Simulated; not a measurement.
Base run

Input (lattice in Å, positions in fractions of it; a bare `kind: paw` takes the build's default datasets)
```yaml
crystal:
  lattice:
    - [4.063015, 0.070204, -0.017206]
    - [0.070204, 3.87165, 0.070876]
    - [-0.014912, 0.06142, 3.494152]
  atoms:
    - { symbol: Co, position: [0.23697, 0.890919, 0.624006], spin: 3.0 }
    - { symbol: Sr, position: [0.749256, 1.384304, 1.090571] }
    - { symbol: O, position: [0.756264, 0.910823, 0.583639] }
    - { symbol: O, position: [0.226835, 1.369454, 0.567825] }
kpoints:
  mp_grid: { grid: [2, 2, 2] }
hamiltonian:
  xc: pbe
  pseudopotentials: { kind: paw }
  hubbard: { sites: [{ species: Co, l: d, u_eff: 4.0 }] }
scf:
  occupations: { method: fermi_dirac, width: 0.15 }
output:
  forces: true
  stress: true
  eigenvalues: true
magnetization:
  spin_polarized: true
```

All numbers below come from an electronic-structure code, PBE+U, plane waves, PAW datasets (generated soft set 1).

The cutoff used is 420 eV.

The stress includes the program's correction for the finite plane-wave basis.

The base run takes the build's default projectors for U.

It gives a pressure of 3.76 GPa and an rms force of 1.245 eV/Å.

What changes with orthogonalised all-electron atomic projectors for U?

The pressure doesn't move by more than 0.01 GPa, the forces move by 1.4 meV/Å (rms).

What changes with atomic projectors for U?

The pressure drops by 0.10 GPa, the forces move by 58.1 meV/Å (rms).

The k-mesh is coarse, so these values belong to this mesh and can lie far from the converged ones. The cell is a model and need not be the structure known for this compound. With open shells the self-consistent state may not be the lowest one.
